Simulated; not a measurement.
Relaxed sheet of GeSe2 (a trial structure of the 1T type), cell area A = 11.148 Å²:

```
CELL_PARAMETERS angstrom
3.58792 0.00000 0.00000
-1.79396 3.10723 0.00000
0.00000 0.00000 32.00000
ATOMIC_POSITIONS crystal
Ge 0.00000 0.00000 0.50000
Se 0.33333 0.66667 0.54749
Se 0.66667 0.33333 0.45251
```

Method: DFT PBE+D3(BJ), scalar-relativistic, plane waves, PAW. Plane waves to 420 eV, a k mesh through Γ of 12×12×1 on the computed 3-atom cell and Gaussian smearing (0.10 eV); no spin polarisation. The sheet is isolated along c (Coulomb cut-off).

Under biaxial strain, atoms relaxed, stress positive in compression; ΔE is the free energy at this smearing, of which the stress is the derivative:

```csv
strain (%),σxx (N/m),σyy (N/m),ΔE (meV/cell),thickness (Å)
-2,2.056,2.056,27.39,3.080
+2,-1.711,-1.711,24.89,3.001
```

(1) Which in-plane elastic constants follow from the stresses?

(2) Do the energies agree?

(3) The unstrained thickness between the outer atoms is 3.039 Å. How does it respond?

Results:

(1) With εxx = εyy = ε the tension along x is (C11 + C12)ε. The central difference gives C11 + C12 = (2.056 − (-1.711))/0.04 = 94.2 N/m and C22 + C12 = 94.2 N/m. The layer modulus for a change of area, (C11 + C22 + 2C12)/4, is 47.1 N/m.

(2) The second difference [ΔE(−ε) + ΔE(+ε)]/(A·ε²) = (27.39 + 24.89) meV/(11.148 Å² × 0.0004) × 16.02 N/m per eV/Å² = 187.8 N/m should equal C11 + C22 + 2C12 = 188.4 N/m; they differ by 0.3 %, so the two routes agree. The stress in compression and in tension differ in size because of the third-order constants.

(3) d ln t/dε = (3.001 − 3.080)/(3.039 × 0.04) = -0.65: the sheet thins as it is stretched, as its bonds turn towards the plane.

Cost: 6 runs of about 15 core-minutes in all, on Intel Xeon Processor @ 2.50GHz (Skylake/Cascade Lake) (shared hosts).

The sheet resists a uniform change of area with a layer modulus of 47.1 N/m, and it is stiffer in compression than in tension. This is the usual anharmonicity of bonding: short-range repulsion rises steeply as the Ge-Se contacts are squeezed, while the restoring force weakens as they are stretched.

The thickness response shows that bond rotation is only part of the mechanism. With Ge-Se lengths held fixed, this geometry would have to thin much faster than the computed -0.65, so the bonds also lengthen under tension. The modulus therefore reflects both bond stretching and the softer bending of the angles at Ge and Se.

The known layered form of GeSe2 is built from corner- and edge-sharing GeSe4 tetrahedra, in keeping with the preference of Ge(IV) for directional sp3 bonding. The values here belong to the octahedral trial sheet and shouldn't be carried over to that material. Equal biaxial strain fixes only the sum of C11 and C12, leaving the Young's modulus, Poisson ratio and shear stiffness undetermined.
